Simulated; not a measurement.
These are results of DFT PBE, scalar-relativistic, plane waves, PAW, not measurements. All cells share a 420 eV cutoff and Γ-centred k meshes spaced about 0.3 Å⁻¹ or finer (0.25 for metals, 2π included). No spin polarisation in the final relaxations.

These are static total energies at zero pressure. All come from trial cells, and lower structures may exist.

Problem. These unrelaxed guesses for Lu3HgH4 are each relaxed within their symmetry. Order them by the energy at which they end, lowest first.
1.

```xyz
8
Lattice="3.3486 1.9333 3.9273 -3.3486 1.9333 3.9273 0.0000 -3.8666 3.9273" Properties=species:S:1:pos:R:3 pbc="T T T"
Lu   -1.8247    1.0535    5.4513
Lu    0.0000   -2.1070    5.4513
Lu    1.8247    1.0535    5.4513
Hg    0.0000    0.0000   10.4356
H     2.1927   -1.2660    5.7242
H     0.0000    2.5320    5.7242
H    -2.1927   -1.2660    5.7242
H     0.0000    0.0000    7.4403
```

2.

```xyz
8
Lattice="5.3425 0.0000 0.0000 0.0000 5.3425 0.0000 0.0000 0.0000 5.3425" Properties=species:S:1:pos:R:3 pbc="T T T"
Lu    2.6713    2.6713    0.0000
Lu    2.6713    0.0000    2.6713
Lu    0.0000    2.6713    2.6713
Hg    0.0000    0.0000    0.0000
H     1.3929    1.3929    1.3929
H     1.3929    3.9496    3.9496
H     3.9496    1.3929    3.9496
H     3.9496    3.9496    1.3929
```

3.

```xyz
8
Lattice="3.6875 0.0000 0.0000 0.0000 3.6875 0.0000 0.0000 0.0000 9.4885" Properties=species:S:1:pos:R:3 pbc="T T T"
Lu    1.8438    1.8438    6.8953
Lu    1.8438    1.8438    2.5932
Lu    0.0000    0.0000    0.0000
Hg    0.0000    0.0000    4.7442
H     1.8438    0.0000    8.0504
H     0.0000    1.8438    8.0504
H     1.8438    0.0000    1.4381
H     0.0000    1.8438    1.4381
```

Solution. 3 (ends in P4/mmm, 0 meV/atom), 1 (ends in R3m, 253 meV/atom), 2 (ends in P-43m, 295 meV/atom).

Spin–orbit coupling, which can matter for Hg, is left out. With hydrogen, zero-point motion can shift such differences by 10 meV/atom or more. A magnetic state wasn't ruled out in cells without spin, among them P4/mmm, R3m, P-43m. With atoms moved at random, P4/mmm came back. Without a clear test, and held by symmetry: R3m and P-43m. Some types were kept out of the candidates beforehand, so the set may lack a known form.

Timing: 6 of the runs behind this (PBE cell relaxation; inputs of 8 atoms) took 14 s to 1.7 min of wall time each (median 50 s), on one thread of Intel Xeon 6975P-C (Granite Rapids). Launch command: `dft run input.yaml --threads 1 --pin off --max-ram 2560MiB --backend cpu --events-out ev --progress --plain --runs-dir out`. The hosts were shared with other jobs. The program was a development build.
